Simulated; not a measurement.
## Notes on HC6

```
H C
1.0
     2.00994   -3.48131    0.00000
    -2.00994    1.16044    3.67124
    -2.00994   -3.48131    0.00000
H C
1 6
Cartesian
  0.0000 0.0000 0.0000
  -1.4170 -2.4543 0.8811
  0.8241 -3.4813 0.8811
  -1.4170 -4.5083 0.8811
  -0.5929 -3.3479 2.7901
  -2.8340 -2.3209 2.7901
  -0.5929 -1.2939 2.7901
```

Method: PBE, no spin polarisation; PAW, plane waves to 420 eV, 7×7×7 Γ-centred mesh, fermi-dirac occupations (width 0.1244 eV), atoms fixed.

(1) Is the cell too large or too small?

(2) Which atom feels the largest force, and which way?

(3) Describe some of the short contacts.

(4) What happens at the Fermi level?

Origin: a known structure type with other elements, at an estimated volume, so it need not be a known compound. Caveats: the k mesh is coarse if the cell is a metal.

Results:

(1) The pressure is -3.1 GPa (compression positive), so with the atoms held at these fractions the cell would first shrink; the forces are large, so a full relaxation may end otherwise.

(2) The largest is on C4 (and as large on other atoms): 1.30 eV/Å, components (-0.75, 1.06, 0.03). It makes 38° with the line to a nearest neighbour, H1 at 1.48 Å, pointing towards it.

(3) H–C at 1.48 Å: least valence density 0.70 e/Å³ and ELF 0.49 there. These are pseudo-fields; inside the PAW spheres they differ from the all-electron ones.

(4) It is a metal, with about 2.3 states/eV a cell as the mean within 0.25 eV of the Fermi level, mostly C p (78 %) and C s (20 %).

The run behind this (7 atoms in its input) took 50 s (wall time) on one thread (processor not recorded). The program was a development build.
